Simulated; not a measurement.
# The perfect zigzag graphene nanoribbon (N = 4, H edges), part 2 of 4

Aim: is the zigzag graphene nanoribbon (N = 4, H edges) a metal or a semiconductor?

DFT PBE, plane waves, PAW; relaxation of a wire's period (the session's first sound run).

So far. Step 2 (Relaxing the period): The cell's length comes to 2.463 Å with an absolute moment of 0.75 μB a cell.

## Step 3: Bands of the perfect wire

This step: DFT PBE, plane waves, PAW; channels and complex bands of a perfect wire.

At the relaxed period the Bloch states of the perfect wire are found at each energy: those that move forward count the open channels, and those that decay describe how a disturbance dies away inside the wire itself. An energy step of 0.035 eV is under the 0.039 eV that the program asks for its thermal average at 300 K.

input.yaml reads:

```yaml
crystal:
  lattice:
    - [16.24, 0.0, 0.0]
    - [0.0, 7.0, 0.0]
    - [0.0, 0.0, 2.4629816007]
  atoms:
    - { symbol: H, position: [0.214197928, 0.5, 0.0] }
    - { symbol: C, position: [0.281445845, 0.5, 0.0], spin: 0.05 }
    - { symbol: C, position: [0.45579989, 0.5, 0.0] }
    - { symbol: C, position: [0.544200086, 0.5, 0.0] }
    - { symbol: C, position: [0.718554163, 0.5, 0.0], spin: -0.05 }
    - { symbol: H, position: [0.78580209, 0.5, 0.0] }
    - { symbol: C, position: [0.323388449, 0.5, 0.5] }
    - { symbol: C, position: [0.412357164, 0.5, 0.5] }
    - { symbol: C, position: [0.587642825, 0.5, 0.5] }
    - { symbol: C, position: [0.676611558, 0.5, 0.5] }
magnetization:
  spin_polarized: true
kpoints:
  mp_grid: { grid: [1, 1, 33] }
  band_path: { path: ["Γ", Z], npoints: 50 }
scf:
  occupations: { method: fermi_dirac, width: 0.05 }
hamiltonian:
  xc: pbe
output:
  transmission:
    e_range: [-2, 2]
    de: 0.035
    kmesh: [1, 1]
    reduced_basis: true
    leads: [[0, 0]]
  dos: { e_range: [-5, 4] }
  write_potential: true
  write_density: true
  volumetric_format: npy
  elf: true
```

Launch:

```
$ dft run input.yaml --threads 8 --pin off --max-ram 16384MiB --backend cpu --events-out ev --progress --plain --runs-dir out
```

Numbers of over 12 decimals in the logs are rounded to 6 here.

Output:

```text
[...]
Crystal: 10 atoms, lattice volume = 279.992 Å³
Basis set: ecut = 420 eV, 5449 PW (Γ)
Bands: 28, of which v1, the nominal top of the filled ones, is band 17 counted from 1 (16 counted from 0)
Symmetry: 4 space group operations
[...]
k-points: 17 of 33
[...]
Starting moments: Σ|m| = 0.1 μB on 2 of 10 sites
[...]
SCF iter   1: F=—  HF=-2044.560485 eV  |F-HF|=—  |Δ(HF+E_count)|=         —  Δρ=3.58e-2 (↑3.58e-2 ↓3.58e-2)  dr2=1.44e1  dr2_m=1.33e-3  M=-0.000 μB ∫|m|=0.112 μB  β_m=1.00  ethr=3.10e-3  ⟨swp⟩=6.9  Hψ=5054  notcnv=0  defer=50
[...]
spin=Collinear: LDOS preconditioning applied to the charge; magnetization (m = ρ↑ − ρ↓) channel mixes plain (no charge-response kernel on spin).
SCF iter   2: F=—  HF=-2041.110077 eV  |F-HF|=—  |Δ(HF+E_count)|=    3.45e0  Δρ=2.30e-2 (↑2.30e-2 ↓2.30e-2)  dr2=6.05e0  dr2_m=2.91e-3  M=-0.000 μB ∫|m|=0.213 μB  β_m=1.00  ethr=3.10e-3  ⟨swp⟩=2.9  Hψ=2132  notcnv=0  defer=144
[...]
SCF iter  16: F=-2038.874080 eV  HF=-2038.874080 eV  |F-HF|=6.50e-11  |Δ(HF+E_count)|=  4.02e-10  Δρ=1.18e-7 (↑6.88e-8 ↓1.18e-7)  dr2=8.21e-11  dr2_m=1.23e-11  M=-0.000 μB ∫|m|=0.752 μB  ethr=1.00e-12  ⟨swp⟩=4.0  Hψ=2955  notcnv=0
SCF 1 converged in 16 iterations: F = -2038.874080 eV  dr2 = 8.21e-11
[...]
transmission: 8 of 48 steps passed
transmission: 12 of 48 steps passed
[...]
transmission: 48 of 48 steps passed
WARN: The output density's exchange-correlation potential varies sharply where the density is thin. Do not read a vacuum level from v_tot or v_xc, or from such a field of the output density. On a cell that repeats whose density bears no net charge and no dipole along the vacuum's axis use v_es (v_loc + v_h of the components); under efield.dipole_correction with no amplitude use v_es + v_field, which holds any externa [...]
NSCF: frozen V_eff on 51 k-points
Second SCF, for the conductance: iteration 1, dr2 1.681e-7 eV
Second SCF, for the conductance: iteration 2, dr2 9.890e-9 eV
Second SCF, for the conductance: iteration 3, dr2 4.968e-7 eV
Second SCF, for the conductance: iteration 4, dr2 4.316e-9 eV
Second SCF, for the conductance: iteration 5, dr2 1.142e-8 eV
Second SCF, for the conductance: iteration 6, dr2 3.585e-9 eV
Second SCF, for the conductance: iteration 7, dr2 1.136e-9 eV
transmission: 8 of 48 steps passed
transmission: 12 of 48 steps passed
[...]
transmission: 48 of 48 steps passed
SCF converged after 16 iterations
Magnetization: -0.0000 μB (17.0000 up, 17.0000 down)
Absolute magnetization: 0.7516 μB (∫|ρ↑−ρ↓|, with the PAW one-centre terms)
[...]
Per-site moments (μB) at R_I (Å): [(-0.00199511, 0.450494), (0.051803, 0.450494), (-0.015976, 0.585447), (0.015976, 0.585447), (-0.051803, 0.450494), (0.00199511, 0.450494), (-0.022569, 0.580517), (0.027449, 0.585447), (-0.027449, 0.585447), (0.022569, 0.580517)]
Free energy (F): -2038.874080 eV
[...]
Internal energy: -2038.873338 eV  (E = F + TS)
E sigma→0 (E₀):  -2038.873709 eV
Entropy (-TS):   -0.000742 eV (-0.074 meV/atom)
Fermi energy:    -1.087972 eV
[...]
--- Band table (eV; the first three rows and the last of 34) ---
  k-point 0 ↑: bands = [... 13 lower, -5.4839, -4.5060, -4.4380, -4.2176, 1.6453, 1.7721, 2.2528, 2.3516, ... 7 higher]
  k-point 1 ↑: bands = [... 13 lower, -5.5552, -4.5719, -4.4565, -4.1980, 1.6426, 1.7921, 2.2742, 2.3720, ... 7 higher]
  k-point 2 ↑: bands = [... 13 lower, -5.7601, -4.7625, -4.5137, -4.1394, 1.6329, 1.8521, 2.3382, 2.4329, ... 7 higher]
  k-point 16 ↓: bands = [... 13 lower, -3.6927, -3.3212, -3.2690, -1.4841, -0.7938, 1.0069, 1.1615, 1.6952, ... 7 higher]
--- Transmission ---
  basis      : 1001 plane waves across, 4 finite elements along
  points     : 1, standing for a mesh of 1 x 1
  filling    : by a second SCF (7 iterations) under fermi_dirac of width 0.025852 eV on a mesh of 1 x 1 x 71, whose Fermi level is -1.079831 eV
  energies   : 115 from -2.000000 to 1.990000 eV about the Fermi level, 0.035000 eV apart; the leads are filled to 0.000000 eV, and channels, transmission and decay are at -0.005000 eV
  crystal 0  : H2C8, at the sites [0, 0], period 2.4630 Å: whole cells are its period
    offset         : up to 0.0000 Å between an atom of the period and one for which it stands
    filled         : 0.8 meV over the level at which it is neutral
    channels       : 0.000000e0 up, 0.000000e0 down
    conductance    : 8.9605e9 S/m² at 300 K; may be off by some 1.3 % by where its bands' edges are placed, 2.1 % from the distance to neutral
    slowest decay  : 0.0700 /Å at (0.0000, 0.0000)
```

Wall time 7.6 min (8 threads of Arm Neoverse V2, shared host); peak memory 2.4 GiB; 40 min of CPU time.

Numbers from this step:

```yaml
channels_at_the_energy_nearest_the_fermi_level_spin_up: 0
channels_at_the_energy_nearest_the_fermi_level_spin_down: 0
conductance_of_the_lead_as_this_run_defines_it: 1.31e-4 G₀
slowest_decay_in_the_lead_at_the_energy_nearest_the_fermi_level: 0.07 Å⁻¹
band_gap: 0.535 eV
```

Table of open channels of the lead by energy, zero at the Fermi level:

```tsv
energy (eV)	spin up	spin down
-2.000	3	3
-1.790	1	1
-1.615	1	1
-1.405	1	1
-1.195	1	1
-0.985	1	1
-0.810	1	1
-0.600	1	1
-0.390	2	2
-0.215	0	0
-0.005	0	0
0.205	0	0
0.415	1	1
0.590	1	1
0.800	1	1
1.010	1	1
1.185	1	1
1.395	1	1
1.605	1	1
1.815	3	3
```

Spin up; the slowest values at each energy, most degenerate partners merged, listed up to 1.5 1/Å. Im kz of the slowest decaying states against energy, zero at the Fermi level:

```tsv
energy (eV)	decay 1 (Å⁻¹)	decay 2 (Å⁻¹)	decay 3 (Å⁻¹)	decay 4 (Å⁻¹)
-2.000	0.0964	0.326	0.401	0.437
-1.790	0.0288	0.129	0.344	0.411
-1.615	0.0873	0.145	0.358	0.418
-1.405	0.117	0.157	0.373	0.427
-1.195	0.133	0.162	0.386	0.434
-0.985	0.140	0.160	0.398	0.441
-0.810	0.139	0.152	0.407	0.447
-0.600	0.129	0.129	0.417	0.453
-0.390	0.110	0.426	0.458	0.475
-0.215	0.0377	0.131	0.433	0.461
-0.005	0.0701	0.133	0.440	0.465
0.205	0.0583	0.107	0.446	0.468
0.415	0.103	0.125	0.452	0.471
0.590	0.124	0.146	0.456	0.473
0.800	0.132	0.155	0.460	0.474
1.010	0.132	0.156	0.463	0.475
1.185	0.125	0.151	0.466	0.474
1.395	0.109	0.140	0.468	0.473
1.605	0.0810	0.121	0.469	0.472
1.815	0.0923	0.469	0.470	0.474
```

Spin down; the slowest values at each energy, most degenerate partners merged, listed up to 1.5 1/Å. Table of Im kz of the slowest decaying states by energy, zero at the Fermi level:

```tsv
energy (eV)	decay 1 (Å⁻¹)	decay 2 (Å⁻¹)	decay 3 (Å⁻¹)	decay 4 (Å⁻¹)
-2.000	0.0964	0.326	0.401	0.437
-1.790	0.0288	0.129	0.344	0.411
-1.615	0.0873	0.145	0.358	0.418
-1.405	0.117	0.157	0.373	0.427
-1.195	0.133	0.162	0.386	0.434
-0.985	0.140	0.160	0.398	0.441
-0.810	0.139	0.152	0.407	0.447
-0.600	0.129	0.129	0.417	0.453
-0.390	0.110	0.426	0.458	0.475
-0.215	0.0377	0.131	0.433	0.461
-0.005	0.0701	0.133	0.440	0.465
0.205	0.0583	0.107	0.446	0.468
0.415	0.103	0.125	0.452	0.471
0.590	0.124	0.146	0.456	0.473
0.800	0.132	0.155	0.460	0.474
1.010	0.132	0.156	0.463	0.475
1.185	0.125	0.151	0.466	0.474
1.395	0.109	0.140	0.468	0.473
1.605	0.0810	0.121	0.469	0.472
1.815	0.0923	0.469	0.470	0.474
```

Electronic bands along the path, in eV, zero at the Fermi level:

```tsv
point	up 16	up 17	up 18	up 19	down 16	down 17	down 18	down 19
Γ	-3.35	-3.13	2.73	2.86	-3.35	-3.13	2.73	2.86
halfway	-3.49	-1.83	2.04	3.95	-3.49	-1.83	2.04	3.95
Z	-2.20	-0.40	0.30	2.06	-2.20	-0.40	0.30	2.06
```

Spin density in the ca plane at fractional y = 0.500, with atoms of H and C within 0.2 Å of it.

Ten even steps from '0' (-0.11 e/Å³) to '9' (0.08 e/Å³), each cell a mean:
```
5555555555555
5555555555555
5555555555555
5555555555555
6655555555556
5555555555555
0245566665542
5556667766655
5555556655555
5555554455555
6665555555566
6655555555556
5555555555555
5555566665555
5555566665555
5555555555555
8765544445567
9866555555668
5555555555555
5555555555555
5555555555555
5555555555555
5555555555555
5555555555555
```
Columns run along c (2.5 Å), rows up along a (16.2 Å). Atoms in or near the plane, at fractional coordinates: H at (0.00, 0.21), C at (0.00, 0.28), C at (0.00, 0.46), C at (0.00, 0.54), C at (0.00, 0.72), H at (0.00, 0.79), C at (0.50, 0.32), C at (0.50, 0.41), C at (0.50, 0.59), C at (0.50, 0.68).

Valence density in the ca plane at fractional y = 0.500, with atoms of H and C within 0.2 Å of it. It is the smooth field of the valence electrons, not physical close to the nuclei.

Ten even steps from '_' (0.0 e/Å³) to '@' (2.0 e/Å³), each cell a mean:
```
__________________________
__________________________
__________________________
__________________________
==--..________________..--
@@%%++::..________..::++%%
@@@@%%##++========++##%%@@
++++**##@@@@@@@@@@@@##**++
......--++##@@@@##++--....
::--==++##@@@@@@@@##++==--
%%@@@@%%%%##****##%%%%@@@@
@@@@**==::........::==**@@
@@@@##++--::::::::--++##@@
##%%%%@@@@@@%%%%@@@@@@%%%%
....::==**%%@@@@%%**==::..
....::--++%%@@@@%%++--::..
##%%%%@@@@@@%%%%@@@@@@%%%%
@@@@##++--::::::::--++##@@
@@##==::..________..::==##
....____________________..
__________________________
__________________________
__________________________
__________________________
```
Columns run along c (2.5 Å), rows up along a (16.2 Å). Atoms in or near the plane, at fractional coordinates: H at (0.00, 0.21), C at (0.00, 0.28), C at (0.00, 0.46), C at (0.00, 0.54), C at (0.00, 0.72), H at (0.00, 0.79), C at (0.50, 0.32), C at (0.50, 0.41), C at (0.50, 0.59), C at (0.50, 0.68).

Electrostatic potential energy in the ca plane at fractional y = 0.500, with atoms of H and C within 0.2 Å of it. With pseudopotentials it is smooth inside the atoms' cores, unlike the true potential.

Ten even steps from '0' (-73 eV) to '9' (2 eV), each cell a mean:
```
9999999999999
9999999999999
9999999999999
9999999999999
6789999999987
4579999999975
0036887788630
5677410014776
9998764467899
8887520025788
0136654456631
3467899998764
1247888888742
3356532235653
9998642246899
9998643346899
3356531135653
1247899998742
4589999999985
8899999999998
9999999999999
9999999999999
9999999999999
9999999999999
```
Columns run along c (2.5 Å; values clipped at the 3rd and 97th percentile), rows up along a (16.2 Å). Atoms in or near the plane, at fractional coordinates: H at (0.00, 0.21), C at (0.00, 0.28), C at (0.00, 0.46), C at (0.00, 0.54), C at (0.00, 0.72), H at (0.00, 0.79), C at (0.50, 0.32), C at (0.50, 0.41), C at (0.50, 0.59), C at (0.50, 0.68).

By hand: the program gives 8.9605 × 10^9 S/m² over the cell's cross-section of 113.68 Å² = 1.137 × 10^-18 m², so one cell conducts 1.019 × 10^-8 S. Divided by G0 = 2e²/h = 7.748 × 10^-5 S this is 1.3e-4 G0, a resistance of 98171 kΩ.

At the computed energy nearest the Fermi level there are 0 spin-up and 0 spin-down channels, and the thermal average gives 1.3e-4 G₀; the gap is 0.54 eV.

## Step 4: Another level of theory, level LDA, cutoff 420 eV

This step: DFT LDA, plane waves, PAW; bands of a perfect wire at the PBE geometry.

The atoms stay at the PBE geometry and the functional changes. At fixed atoms LDA and the gradient-corrected functionals usually give like bands; this run checks that. Against the first PBE run of this kind, the mesh along the wire has 25 points against 33.

input.yaml, as its differences from that of step 3:

```diff
@@ -19,3 +19,3 @@
 kpoints:
-  mp_grid: { grid: [1, 1, 33] }
+  mp_grid: { grid: [1, 1, 25] }
   band_path: { path: ["Γ", Z], npoints: 50 }
@@ -24,14 +24,2 @@
 hamiltonian:
-  xc: pbe
-output:
-  transmission:
-    e_range: [-2, 2]
-    de: 0.035
-    kmesh: [1, 1]
-    reduced_basis: true
-    leads: [[0, 0]]
-  dos: { e_range: [-5, 4] }
-  write_potential: true
-  write_density: true
-  volumetric_format: npy
-  elf: true
+  xc: lda
```

Output:

```text
[...]
Crystal: 10 atoms, lattice volume = 279.992 Å³
Basis set: ecut = 420 eV, 5449 PW (Γ)
Bands: 28, of which v1, the nominal top of the filled ones, is band 17 counted from 1 (16 counted from 0)
Symmetry: 4 space group operations
[...]
k-points: 13 of 25
[...]
Starting moments: Σ|m| = 0.1 μB on 2 of 10 sites
[...]
SCF iter   1: F=—  HF=-1980.213123 eV  |F-HF|=—  |Δ(HF+E_count)|=         —  Δρ=3.63e-2 (↑3.63e-2 ↓3.63e-2)  dr2=1.48e1  dr2_m=1.17e-3  M=-0.000 μB ∫|m|=0.103 μB  β_m=1.00  ethr=3.10e-3  ⟨swp⟩=7.0  Hψ=3996  notcnv=0  defer=36
[...]
SCF iter  17: F=-1974.089778 eV  HF=-1974.089778 eV  |F-HF|=7.96e-12  |Δ(HF+E_count)|=  5.31e-10  Δρ=9.33e-8 (↑8.98e-8 ↓9.33e-8)  dr2=2.05e-12  dr2_m=2.09e-11  M=0.000 μB ∫|m|=0.545 μB  ethr=4.50e-12  ⟨swp⟩=1.0  Hψ=1833  notcnv=0
SCF 1 converged in 17 iterations: F = -1974.089778 eV  dr2 = 2.05e-12
[...]
SCF converged after 17 iterations
Magnetization: 0.0000 μB (17.0000 up, 17.0000 down)
Absolute magnetization: 0.5447 μB (∫|ρ↑−ρ↓|, with the PAW one-centre terms)
[...]
Per-site moments (μB) at R_I (Å): [(-0.00105864, 0.450494), (0.042082, 0.450494), (-0.00860464, 0.585447), (0.00860465, 0.585447), (-0.042082, 0.450494), (0.00105864, 0.450494), (-0.012511, 0.580517), (0.017814, 0.585447), (-0.017814, 0.585447), (0.012511, 0.580517)]
Free energy (F): -1974.089778 eV
[...]
Internal energy: -1974.084784 eV  (E = F + TS)
E sigma→0 (E₀):  -1974.087281 eV
Entropy (-TS):   -0.004994 eV (-0.499 meV/atom)
Fermi energy:    -1.359770 eV
[...]
--- Band table (eV; the first three rows and the last of 26) ---
  k-point 0 ↑: bands = [... 13 lower, -5.7083, -4.7372, -4.6334, -4.4685, 1.3401, 1.7581, 2.1811, 2.3077, ... 7 higher]
  k-point 1 ↑: bands = [... 13 lower, -5.8290, -4.8491, -4.6664, -4.4345, 1.3363, 1.7929, 2.2175, 2.3428, ... 7 higher]
  k-point 2 ↑: bands = [... 13 lower, -5.9686, -5.1631, -4.7693, -4.3326, 1.3197, 1.8966, 2.3267, 2.4471, ... 7 higher]
  k-point 12 ↓: bands = [... 13 lower, -4.0220, -3.5899, -3.4670, -1.5963, -1.1986, 0.7468, 0.8224, 1.5025, ... 7 higher]
```

Run time: 11 s. Hardware: 8 threads; peak memory 0.85 GiB; 84 s of CPU time.

Numbers from this step:

| Item | Value |
| --- | --- |
| energy at zero smearing | -1974.0873 eV |
| absolute moment | 0.5447 μB |
| band gap | 0.288 eV |

The electronic bands at the labelled points (eV, zero at the Fermi level):

```tsv
point	up 16	up 17	up 18	up 19	down 16	down 17	down 18	down 19
Γ	-3.27	-3.11	2.70	3.12	-3.27	-3.11	2.70	3.12
halfway	-3.47	-1.81	2.04	3.94	-3.47	-1.81	2.04	3.94
Z	-2.18	-0.25	0.16	2.04	-2.18	-0.25	0.16	2.04
```

The gap is 0.288 eV, against 0.535 eV under PBE at the relaxed period, with an absolute moment of 0.54 μB a cell.

## Step 5: Another level of theory, level PBEsol, cutoff 420 eV

This step: DFT PBEsol, plane waves, PAW; bands of a perfect wire at the PBE geometry.

The atoms stay at the PBE geometry and the functional changes. At fixed atoms LDA and the gradient-corrected functionals usually give like bands; this run checks that. Against the first PBE run of this kind, the mesh along the wire has 25 points against 33.

input.yaml, as its differences from that of step 4:

```diff
@@ -24,2 +24,2 @@
 hamiltonian:
-  xc: lda
+  xc: pbesol
```

Output:

```text
[...]
Crystal: 10 atoms, lattice volume = 279.992 Å³
Basis set: ecut = 420 eV, 5449 PW (Γ)
Bands: 28, of which v1, the nominal top of the filled ones, is band 17 counted from 1 (16 counted from 0)
Symmetry: 4 space group operations
[...]
k-points: 13 of 25
[...]
Starting moments: Σ|m| = 0.1 μB on 2 of 10 sites
[...]
k-point 0 ↑: bands = [... 13 lower, -5.4921, -4.5103, -4.4280, -4.2690, 1.5842, 1.8360, 2.3404, 2.4413, ... 7 higher]
  k-point 1 ↑: bands = [... 13 lower, -5.6156, -4.6247, -4.4609, -4.2349, 1.5798, 1.8708, 2.3778, 2.4768, ... 7 higher]
  k-point 2 ↑: bands = [... 13 lower, -5.7725, -4.9453, -4.5639, -4.1328, 1.5616, 1.9749, 2.4898, 2.5824, ... 7 higher]
  k-point 12 ↓: bands = [... 13 lower, -3.8205, -3.3912, -3.2648, -1.4852, -0.8925, 0.9726, 1.0466, 1.7285, ... 7 higher]
[key lines of the parts left out:]
SCF converged after 15 iterations
Magnetization: 0.0000 μB (17.0000 up, 17.0000 down)
Free energy (F): -2004.228001 eV
Fermi energy:    -1.139161 eV
```

It took 11 s on 8 threads; peak memory 0.86 GiB; 82 s of CPU time.

Electronic bands along the path, in eV, zero at the Fermi level:

```tsv
point	up 16	up 17	up 18	up 19	down 16	down 17	down 18	down 19
Γ	-3.29	-3.13	2.72	2.98	-3.29	-3.13	2.72	2.98
halfway	-3.50	-1.83	2.04	3.96	-3.50	-1.83	2.04	3.96
Z	-2.20	-0.36	0.25	2.05	-2.20	-0.36	0.25	2.05
```

The gap is 0.454 eV, against 0.535 eV under PBE at the relaxed period, with an absolute moment of 0.69 μB a cell.

## Step 6: Another level of theory, level r2SCAN, cutoff 500 eV

This step: DFT r2SCAN, plane waves, PAW; bands of a perfect wire at the PBE geometry.

The atoms stay at the PBE geometry and the functional changes. r2SCAN also reads the kinetic-energy density; it often gives larger moments and wider gaps than PBE, at a higher cost. Against the first PBE run of this kind, the cutoff is 500 eV against 420 and the mesh along the wire has 25 points against 33.

input.yaml, as its differences from that of step 5:

```diff
@@ -24,2 +24,2 @@
 hamiltonian:
-  xc: pbesol
+  xc: r2scan
```

Output:

```text
[...]
Crystal: 10 atoms, lattice volume = 279.992 Å³
Basis set: ecut = 500 eV, 7151 PW (Γ), exchange–correlation on 480×216×72 points (64 copies of the dense FFT grid, shifted against one another)
Bands: 28, of which v1, the nominal top of the filled ones, is band 17 counted from 1 (16 counted from 0)
Symmetry: 4 space group operations
[...]
k-points: 13 of 25
[...]
k-point 0 ↑: bands = [... 13 lower, -5.7927, -4.7527, -4.6777, -4.4224, 1.8894, 2.2912, 2.7262, 2.9249, ... 7 higher]
  k-point 1 ↑: bands = [... 13 lower, -5.9236, -4.8743, -4.7118, -4.3865, 1.8834, 2.3276, 2.7638, 2.9620, ... 7 higher]
  k-point 2 ↑: bands = [... 13 lower, -6.0052, -5.2149, -4.8192, -4.2792, 1.8610, 2.4363, 2.8766, 3.0726, ... 7 higher]
  k-point 12 ↓: bands = [... 13 lower, -3.9347, -3.4921, -3.3514, -1.8730, -0.3772, 1.2108, 1.2743, 1.9990, ... 7 higher]
[key lines of the parts left out:]
SCF converged after 18 iterations
Magnetization: -0.0000 μB (17.0000 up, 17.0000 down)
Free energy (F): -2044.678748 eV
Fermi energy:    -1.043589 eV
```

It took 25 s on 8 threads; peak memory 1.4 GiB; 3.3 min of CPU time.

The gap is 1.21 eV, against 0.535 eV under PBE at the relaxed period, with an absolute moment of 1.32 μB a cell.

(Continued in part 3 of 4.)

[Logs are printed without paths, hosts, clocks, repeated set-up lines and the standing remarks that a program may print on its own settings, such as how far it seeks lower states.]

[Hosts, paths, dates, database ids (printed as entryN), source tags and the programs' standing remarks are cut or masked in the printed files.]
